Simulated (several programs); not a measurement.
**CaS (CsCl type) from semi-empirical methods to plane-wave DFT**

CaS (CsCl type), relaxed with r2SCAN in the unnamed code, was computed with several methods. Space group Pm-3m (No. 221), cubic; conventional cell a = 3.477 Å, 21.02 Å³ an atom. Ca is surrounded by 8 S at 3.01 Å; S is surrounded by 8 Ca at 3.01 Å. The structure was generated, not taken from experiment, and needn't be the ground state; spin polarisation is off.

```cif
data_structure
_symmetry_space_group_name_H-M 'Pm-3m'
_symmetry_Int_Tables_number 221
_cell_length_a 3.4769
_cell_length_b 3.4769
_cell_length_c 3.4769
_cell_angle_alpha 90.000
_cell_angle_beta 90.000
_cell_angle_gamma 90.000
_cell_volume 42.03
loop_
_atom_site_label
_atom_site_type_symbol
_atom_site_symmetry_multiplicity
_atom_site_Wyckoff_symbol
_atom_site_fract_x
_atom_site_fract_y
_atom_site_fract_z
_atom_site_occupancy
Ca1 Ca 1 a 0.00000 0.00000 0.00000 1
S1 S 1 b 0.50000 0.50000 0.50000 1
```

Gaps and times are for a single point on this cell; volume and bulk modulus come from each method's own relaxation or energy curve at fixed shape. Times are rough, from shared hosts (Arm Neoverse V1; NVIDIA H100 80GB HBM3). A dagger marks a closed or tiny gap in a crystal that DFT finds insulating: a failure of the method or a wrong SCF state. The energy curve of PM7 (MOPAC) is jagged, so its SCF state, and with it the gap, is in doubt. A star marks a curve whose lowest point is an end point. PM6 (MOPAC), PM7 (MOPAC), GFN1-xTB (tblite), GFN2-xTB (tblite) treat a cluster of cells at its zone centre, which samples few k points: where these miss a band edge, the gap comes out too large for that reason alone. Gaps from k meshes are read at a limited set of points (mesh, symmetry points, PBE's band edges), so each method's own least gap may be somewhat smaller. xTB and the PM methods were fitted mostly to molecules, and can miss a solid's gap by electronvolts. Minimal bases can be far off for gaps. Times of the plane-wave ladder aren't listed, since it ran on unlike processors and cards. G0W0 is at finite bands, cutoff and mesh. d marks a direct gap, i an indirect one (no mark: not told apart), a dash a value that wasn't computed or didn't pass its checks.

```tsv
method	kind	gap (eV)	own volume (Å³/atom)	bulk modulus (GPa)	atoms computed	processor time
light PBE (260 eV and a coarse mesh)	light plane-wave	1.32 d	–	–	2	0.58 s
PBE	semilocal	1.34 d	21.24	60	2	–
r2SCAN	semilocal	1.79 d	21.02	65	2	–
PBE/SZV (CP2K)	small basis	0.30 i	–	–	2	–
PM7 (MOPAC)	semi-empirical	0.13†	–	–	cluster	–
GFN1-xTB (tblite)	tight binding	0.00†	18.78*	81*	cluster	–
PM6 (MOPAC)	semi-empirical	4.69	–	–	cluster	–
GFN2-xTB (tblite)	tight binding	0.13†	–	–	cluster	–
PBE/DZVP (CP2K)	small basis	1.25 d	21.56	60	2	–
G0W0@r2SCAN (180 eV screening cutoff)	many-body	3.02	–	–	2	–
G0W0@PBE (260 eV screening cutoff)	many-body	2.84	–	–	2	–
PBE/single zeta (GPAW)	small basis	1.44 d	–	–	2	–
```

Against r2SCAN (1.79 eV) and with closed or daggered gaps left aside, the nearest gap at the points sampled is that of PBE/single zeta (GPAW) (-0.35 eV) and the farthest that of PM6 (MOPAC) (+2.90 eV). r2SCAN is only a yardstick of convenience: semilocal gaps usually lie below measured ones, which GLLB-SC and hybrids aim to mend.

Volumes against r2SCAN's: PBE +1.1 %, PBE/DZVP (CP2K) +2.6 %.

Runs without a result: GLLB-SC (GPAW) (single point).
